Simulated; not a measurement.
The calculation used DFT PBE, scalar-relativistic, plane waves, PAW. All cells share a 420 eV cutoff and Γ-centred k meshes spaced about 0.3 Å⁻¹ or finer (0.25 for metals, 2π included). No spin polarisation.

Temperature and zero-point effects are left out.

Compare these two cells of Zn2O, each relaxed at this level.

A.

```yaml
crystal:
  lattice:
    - [1.50127, 0.86676, 4.71041]
    - [-1.50127, 0.86676, 4.71041]
    - [0.00000, -1.73352, 4.71041]
  atoms:
    - { symbol: Zn, position: [0.76038, 0.76038, 0.76038] }
    - { symbol: Zn, position: [0.23962, 0.23962, 0.23962] }
    - { symbol: O, position: [0.00000, 0.00000, 0.00000] }
```

B.

```yaml
crystal:
  lattice:
    - [1.54565, 0.89238, 4.89399]
    - [-1.54565, 0.89238, 4.89399]
    - [0.00000, -1.78476, 4.89399]
  atoms:
    - { symbol: Zn, position: [0.58045, 0.58045, 0.58045] }
    - { symbol: Zn, position: [0.41955, 0.41955, 0.41955] }
    - { symbol: O, position: [0.00000, 0.00000, 0.00000] }
```

Problem. Which is lower in energy, and by how much?

Solution. B is lower, by 15 meV/atom. A has the anti-cadmium chloride type, space group R-3m (No. 166), 12.3 Å³/atom and no gap on its mesh; B has space group R-3m (No. 166), 13.5 Å³/atom and no gap. The lower one is the more open, so pressure narrows the difference. In A, Zn has 3 O at 2.18 Å; O has 6 Zn at 2.18 Å. In B, around Zn lie 3 O at 2.19 Å and 1 Zn at 2.36 Å; around O lie 6 Zn at 2.19 Å. Both come from trial cells of a structure search, whose lowest cell (P3m1, 13.9 Å³/atom) lies 125 meV/atom below the lower of the two.

For metals, differences of a few meV/atom aren't resolved. Trial moments fell under 0.15 μB along the way in R-3m; another start might hold them. Cells relaxed within their symmetry can be saddle points. Some candidate types were left out of the draw beforehand, so a known form may be missing.

Wall times, where recorded: PBE single point (4 runs, 3 atoms), 12 s each; PBE cell relaxation (3 runs, 3 to 6 atoms), 49 s to 5.6 min each. They ran on one thread of Intel Xeon at 2.5 GHz (Skylake/Cascade Lake). Launch command: `dft run input.yaml --threads 1 --pin off --max-ram 2560MiB --backend cpu --events-out ev --progress --plain --runs-dir out`. The times give a sense of scale, and aren't a controlled comparison. The hosts were shared with other jobs. The program was a development build.
